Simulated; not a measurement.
Level of theory: DFT PBE, scalar-relativistic, plane waves, PAW. All cells share a 420 eV cutoff and Γ-centred k meshes spaced at most about 0.3 Å⁻¹ (about 0.25 or finer for metals, 2π included). No spin polarisation.

These are static total energies at zero pressure.

Two relaxed structures of Li2SiN3:

A. Space group Cc (No. 9), monoclinic, a = 5.817 Å, b = 8.720 Å, c = 5.517 Å, β = 115.8°. Li on its first site has 4 N at 2.14–2.27 Å and 1 Si at 2.53 Å; around Li on its second site lie 4 N at 2.03–2.21 Å; Si is surrounded by 2 N at 1.68–1.69 Å, 2 N at 1.80 Å, 1 N at 2.45 Å and 1 Li at 2.53 Å; around N on its first site lie 1 N at 1.39 Å, 1 Si at 1.80 Å and 2 Li at 2.14–2.22 Å; around N on its second site lie 2 Si at 1.68–1.69 Å, 2 Li at 2.03–2.14 Å and 1 Li at 2.27 Å; 1 more site not described.

B. Space group Imm2 (No. 44), orthorhombic, a = 2.878 Å, b = 8.176 Å, c = 5.393 Å. Li is surrounded by 3 N at 1.99–2.07 Å and 1 N at 2.46 Å; Si is surrounded by 4 N at 1.70–1.76 Å; N on a site of symmetry m is surrounded by 1 N at 1.45 Å, 1 Si at 1.76 Å and 2 Li at 2.07 Å; around N on a site of symmetry mm2 lie 2 Si at 1.70 Å and 2 Li at 1.99 Å.

Question: Which would you expect to be lower, and how large is the difference?

Answer: A is lower, by 54 meV/atom. A has space group Cc (No. 9), 10.5 Å³/atom and no gap on its mesh; B has space group Imm2 (No. 44), 10.6 Å³/atom and no gap. Counting N atoms around Li and Si (those within 1.25 times the shortest such distance or 1.15 times the sum of covalent radii; a plus sign parts nearer from farther groups), A has Li 4, Si 4 and B has Li 3+1, Si 4. A and B both hold N–N pairs. Both come from invented guesses.

In Imm2 an odd number of electrons in the primitive cell allows no gap without spin; a larger cell or a magnetic state could open one. Cells relaxed within their symmetry can be saddle points.
